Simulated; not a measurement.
Free-standing sheets of the honeycomb type (trial structures, which may not exist), each relaxed and isolated along c. One member:

```
CELL_PARAMETERS angstrom
5.37602 0.00000 0.00000
-2.68801 4.65577 0.00000
0.00000 0.00000 28.00000
ATOMIC_POSITIONS crystal
La 0.33333 0.66667 0.50258
Bi 0.66667 0.33333 0.49742
```

Theory: DFT PBE+D3(BJ), scalar-relativistic, plane waves, PAW. Cutoff 420 eV, Γ-centred meshes, Gaussian smearing of 0.02 eV, no spin polarisation.

| sheet | atoms | top / bottom atoms | a (Å) | b (Å) | thickness (Å) |
| --- | --- | --- | --- | --- | --- |
| LaBi | 2 | La / Bi | 5.376 | 5.376 | 0.14 |
| LaSb | 2 | La / Sb | 5.293 | 5.293 | 0.01 |
| LuAs | 2 | Lu / As | 4.599 | 4.599 | 0.00 |
| LuN | 2 | N / Lu | 3.703 | 3.703 | 0.00 |
| LuSb | 2 | Lu / Sb | 4.958 | 4.958 | 0.01 |

Problem. What gaps do they have, and where do the levels lie against the vacuum (top / bottom face where they differ)?

Solution. 
| sheet | gap | gap with spin-orbit coupling | valence top under vacuum (eV) | conduction bottom under vacuum (eV) |
| --- | --- | --- | --- | --- |
| LaBi | 1.25 eV | 1.00 eV | 3.77 / 4.20 | 2.52 / 2.95 |
| LaSb | 1.41 eV | 1.37 eV | 4.01 / 4.04 | 2.60 / 2.63 |
| LuAs | 1.62 eV | 1.62 eV | 4.72 | 3.10 |
| LuN | 0.78 eV | 0.64 eV | 3.50 | 2.72 |
| LuSb | 1.66 eV | 1.60 eV | 4.84 / 4.86 | 3.18 / 3.20 |

Problem. If LuN and LuAs are stacked with their vacuum levels aligned and no charge moved, which band alignment results?

Solution. LuN's valence top lies 1.22 eV above LuAs's, and its conduction bottom 0.38 eV above: type II (staggered): holes would gather in LuN and electrons in LuAs. A real stack adds strain and an interface dipole, and these are Kohn-Sham levels.

Sheets with gaps under 0.05 eV or doubtful band edges, and those with a partly filled f shell but no U, are left out.

Levels against the vacuum are without spin-orbit coupling. In sheets with La, Th or Ac empty f levels come out too low without a Hubbard U and can form the conduction band's edge or flat bands above it.

The faces of LaBi differ in their atoms, so a dipole across the sheet shifts one vacuum level against the other. Spin-orbit coupling narrows the gap most in LaBi, by 0.25 eV.

Wall-clock times with 2 atoms in the input: PBE+D3(BJ) single point (5 runs), 8.2 to 52 s each; PBE+D3(BJ) single point with spin-orbit coupling (5 runs), 23 s to 2.7 min each. They ran on 2 to 8 threads of various Arm Neoverse and Intel Xeon processors. Launch command of the longest: `dft run input.yaml --threads 2 --pin off --max-ram 5632MiB --backend cpu --events-out ev --progress --plain --runs-dir out`. This isn't a like-for-like benchmark. The hosts were shared with other jobs. The program was a development build.
